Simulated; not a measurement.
## Property card for SnPb3S4

Theory: DFT PBE, scalar-relativistic, plane waves, PAW.

Cutoff 420 eV; k points 6×6×6 on the computed 8-atom cell (Γ-centred); Gaussian smearing, width 0.10 eV; no spin polarisation.

The structure is relaxed at this level of theory with its symmetry kept, and needn't be the ground state of this composition.

```
CELL_PARAMETERS angstrom
5.97322 0.00000 0.00000
0.00000 5.97322 0.00000
0.00000 0.00000 5.97322
ATOMIC_POSITIONS crystal
Sn 0.00000 0.00000 0.00000
Pb 0.50000 0.50000 0.00000
Pb 0.00000 0.50000 0.50000
Pb 0.50000 0.00000 0.50000
S 0.00000 0.00000 0.50000
S 0.50000 0.00000 0.00000
S 0.00000 0.50000 0.00000
S 0.50000 0.50000 0.50000
```

| Quantity | Value |
| --- | --- |
| Space group | Pm-3m (No. 221) |
| Volume per atom | 26.64 Å³ |
| Formation energy from the elements' standard states (uncorrected) | -0.511 eV/atom |
| Kohn–Sham band gap | zero, with almost no states at the Fermi level |
| Density of states at the Fermi level | 0.0 states/eV per cell |
| Orbital (Löwdin) character within 0.5 eV of the Fermi level | Pb 6p 31 %, S 3p 23 %, Sn 5p 22 %, S 3s 12 %, Sn 5s 8 % |
| Bulk modulus | 53 GPa |
| Its pressure derivative | 4.2 |
| Bader charge by site (e) | Sn (1 in the cell) 0.99, Pb (3 in the cell) 1.01, S (3 in the cell) -1.00, S (1 in the cell) -1.00 |

Spin-orbit coupling is left out, which matters for the bands of heavy elements.

The cell was found from a structure generator's guess, not taken from experiment. Löwdin shares on free-atom orbitals overweight diffuse shells.

Wall time of the runs with 8 atoms in the input, where recorded: PBE cell relaxation, 2.1 min; PBE single point, 3.1 min. They ran on one thread of Intel Xeon at 2.5 GHz (Skylake/Cascade Lake). Launch command: `dft run input.yaml --threads 1 --pin off --max-ram 2560MiB --backend cpu --events-out ev --progress --plain --runs-dir out`. The times give a sense of scale, and aren't a controlled comparison. The hosts were shared, so the times are rough. The program was a development build.
